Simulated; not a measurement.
Method: DFT PBE, scalar-relativistic, plane waves, PAW. Cutoff 420 eV, Γ-centred meshes of about 0.25 Å⁻¹ or finer for metals and 0.3 Å⁻¹ for insulators (2π included), Gaussian smearing. Collinear spin where magnetic atoms keep a moment.

Temperature and zero-point effects are left out.

Compare these two cells of TiBeF4, each relaxed at this level.

1. (ferromagnetic moments up to 1.2 μB) Space group I-4m2 (No. 119), tetragonal, a = 7.269 Å, c = 5.379 Å. Around Ti lie 4 F at 2.03 Å and 2 Be at 2.69 Å; Be is surrounded by 4 F at 1.57 Å and 2 Ti at 2.69 Å; F is surrounded by 1 Be at 1.57 Å and 1 Ti at 2.03 Å.

2. (no moments) Space group Cmmm (No. 65), orthorhombic, a = 6.601 Å, b = 6.881 Å, c = 2.607 Å. Ti has 6 F at 2.11–2.13 Å and 2 Ti at 2.61 Å; Be has 6 F at 1.76–1.79 Å; around F on a site of symmetry m2m lie 1 Be at 1.79 Å and 2 Ti at 2.11 Å; F on a site of symmetry 2mm has 2 Be at 1.76 Å and 1 Ti at 2.13 Å.

Question: Which would you expect to be lower, and how large is the difference?

Answer: Cell 2 is lower, by 73 meV/atom. Cell 1 has space group I-4m2 (No. 119), 23.7 Å³/atom and a gap of 0.60 eV on its mesh; cell 2 has Ti and Be ordered on rutile sites, space group Cmmm (No. 65), 9.9 Å³/atom and a gap of 0.14 eV. Counting F atoms around Be and Ti (those within 1.25 times the shortest such distance or 1.15 times the sum of covalent radii), cell 1 has Ti 4, Be 4 and cell 2 has Ti 6, Be 6. Their magnetic states differ too. Both come from trial cells of a structure search, whose lowest cell (P1, 11.4 Å³/atom) lies 77 meV/atom below the lower of the two.

No dispersion correction is applied, so the spacing and binding between layers, chains or molecules are poorly described (I-4m2), and this can change margins and order among such cells. Kohn–Sham gaps at this level usually fall short of measured ones. The magnetic state reached may not be the lowest. Small gaps are read on the mesh alone, and bands can cross between its points. Cell 2 has imaginary phonons (to 575i cm⁻¹), so it is a saddle point at this level. A kick in its own cell came back all the same. Other cells relaxed within their symmetry can be saddle points. Some candidate types were left out of the draw beforehand, so a known form may be missing.

Wall-clock times, where recorded: PBE cell relaxation (3 runs, 6 to 12 atoms), 79 s to 2.7 min each on 1 to 4 threads; PBE phonon run, 29 min on 3 threads. They ran on Intel Xeon at 2.7 GHz. Launch command of the longest: `dft run input.yaml --threads 3 --pin off --max-ram 7680MiB --backend cpu --events-out ev --progress --plain --runs-dir out`. This isn't a like-for-like benchmark. The hosts were shared with other jobs. The program was a development build.
